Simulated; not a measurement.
## TeS3: from a trial structure to a relaxed crystal

Computed with DFT r2SCAN, scalar-relativistic, plane waves, PAW. Cutoff 500 eV, Γ-centred k mesh, Gaussian smearing, no spin polarisation in the final step.

The start puts TeS3 on the Cu3Au (L1_2) structure type (Pm-3m, No. 221), with Te in place of Au, S in place of Cu, at a guessed volume.

```
CELL_PARAMETERS angstrom
4.54446 0.00000 0.00000
0.00000 4.54446 0.00000
0.00000 0.00000 4.54446
ATOMIC_POSITIONS crystal
Te 0.00000 0.00000 0.00000
S 0.00000 0.50000 0.50000
S 0.50000 0.00000 0.50000
S 0.50000 0.50000 0.00000
```

Cell and atoms relax at zero pressure; the relaxation can't lower the symmetry of the start. After a coarse first stage the cell is made exact in the group found at 0.06 Å.

Energies over the elements count from the elements' standard structures at the same level, with no empirical corrections.

(1) Which crystal results?

(2) What are its volume, energy, density and gap?

Answers

(1) It keeps Pm-3m (No. 221). The result has the Cu3Au (L1_2) structure. Conventional cell: a = 4.222 Å. Te is coordinated by 12 S at 2.99 Å; S is coordinated by 4 Te at 2.99 Å and 8 S at 2.99 Å.

Space group Pm-3m (No. 221). a = 4.222 Å, b = 4.222 Å, c = 4.222 Å, α = 90.00°, β = 90.00°, γ = 90.00°
| atom | site | symmetry | x | y | z |
| --- | --- | --- | --- | --- | --- |
| Te | 1a | m-3m | 0.0000 | 0.0000 | 0.0000 |
| S | 3c | 4/mm.m | 0.0000 | 0.5000 | 0.5000 |

(2) The volume per atom is 18.82 Å³, the density is 4.94 g/cm³ and the energy over the elements is 1.08 eV/atom. The gap on the 12×12×12 mesh is 0 eV (a metal).

The final run used a 12×12×12 mesh on its 4-atom cell and 0.10 eV smearing. For metals, differences of a few meV/atom aren't resolved. Spin–orbit coupling is left out. A structure relaxed within its symmetry needn't be a true minimum. The steps took roughly 2.2 core-minutes in all.